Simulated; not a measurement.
## Trial structures of InGaN2: starts and ends

All numbers below come from DFT PBE, scalar-relativistic, plane waves, PAW. All cells share a 420 eV cutoff and Γ-centred k meshes spaced at most about 0.3 Å⁻¹ (about 0.25 or finer for metals, 2π included). Collinear spin in cells that started with moments and kept them past the coarse steps, no spin elsewhere.

Each guess was relaxed in cell and atoms at zero pressure, within the symmetry of its start. These are static total energies at zero pressure. Coordination counts N atoms around Ga and In (those within 1.25 times the shortest such distance or 1.15 times the sum of covalent radii, 1.27 where that leaves under three; a plus sign parts nearer from farther groups; the shortest distance is added where it exceeds 1.18 times the sum of covalent radii).

```tsv
guess	made from	start group	V start (Å³/atom)	end group	V end (Å³/atom)	coordination at the end	gap on mesh (eV)	largest moment (μB)	E over the lowest end (meV/atom)
1	random cell	R-3m	18.8	R-3m	15.4	In 6, Ga 2	0	-	477
2	random cell	P4/mmm	16.5	?	?	?	?	?	?
3	AlInSb2 type	P-4m2	20.6	P-4m2	13.8	In 4, Ga 4	0.19	-	0
4	CsCoO2 type	Fd-3m	15.1	Fd-3m	20.2	In 12 from 3.6 Å, Ga 4	0	0.8	1193
5	TaPbSe2 type	P-6m2	14.8	P-6m2	13.8	In 2, Ga 6	0	-	851
6	TiAgHg2 type	P4/mmm	13.1	P4/mmm	11.9	In 8, Ga 8 from 2.5 Å	0	-	1362
```

Guess 2 as it starts:

```
CELL_PARAMETERS angstrom
3.51898 0.00000 0.00000
0.00000 3.51898 0.00000
0.00000 0.00000 5.32890
ATOMIC_POSITIONS crystal
In 0.00000 0.00000 0.50000
Ga 0.50000 0.50000 0.50000
N 0.00000 0.00000 0.12081
N 0.00000 0.00000 0.87919
```

Problem. Fill in the missing row: what does this guess relax into, and where does it rank?

Solution. It ends in space group P4/mmm (No. 123), with a = 4.000 Å, c = 10.186 Å, 40.7 Å³/atom and no gap, without spin. It lies 0.36 eV/atom over the lowest end, above guess 3 and below guess 1. Counting N atoms around Ga and In, this end has In 2+2 from 4.5 Å, Ga 8+8 from 5.4 Å and the lowest (guess 3) has In 4, Ga 4. This end holds N–N pairs as short as in free N₂ molecules (shortest 1.10 Å); in the lowest (guess 3) the shortest N–N distance is 3.20 Å.

```
In Ga N
1.0
     3.99974    0.00000    0.00000
     0.00000    3.99974    0.00000
     0.00000    0.00000   10.18584
In Ga N
1 1 2
Cartesian
  0.0000 0.0000 5.0929
  1.9999 1.9999 5.0929
  0.0000 0.0000 0.5512
  0.0000 0.0000 9.6346
```

Energies over the elements count from the elements' standard structures at the same level (N₂ as a molecule), with no fitted energy shifts.

Problem. Is the lowest end bound against the elements?

Solution. Yes: its formation energy is −0.107 eV/atom. A negative formation energy is needed for stability but isn't enough: competing phases decide.

No dispersion correction is applied, so the spacing and binding between layers, chains or molecules are poorly described (P4/mmm at 40.7 Å³/atom), and this can change margins and order among such cells. Kohn–Sham gaps at this level usually fall short of measured ones. The zero gap of R-3m may come from the functional, which often closes small gaps. A magnetic state wasn't ruled out in cells without spin, among them R-3m. Another magnetic order may lie lower. Cells relaxed within their symmetry can be saddle points. A lower structure may well exist outside this small set. Some types were kept out of the candidates beforehand, so the set may lack a known form.

Timing: 6 of the runs behind this (PBE cell relaxation; inputs of 4 to 8 atoms) needed 2.3 to 7.3 min of wall time each (median 3.5 min), on one thread of Intel Xeon at 2.5 GHz (Skylake/Cascade Lake). Launch command: `dft run input.yaml --threads 1 --pin off --max-ram 2560MiB --backend cpu --events-out ev --progress --plain --runs-dir out`. The hosts were shared with other jobs. The program was a development build.
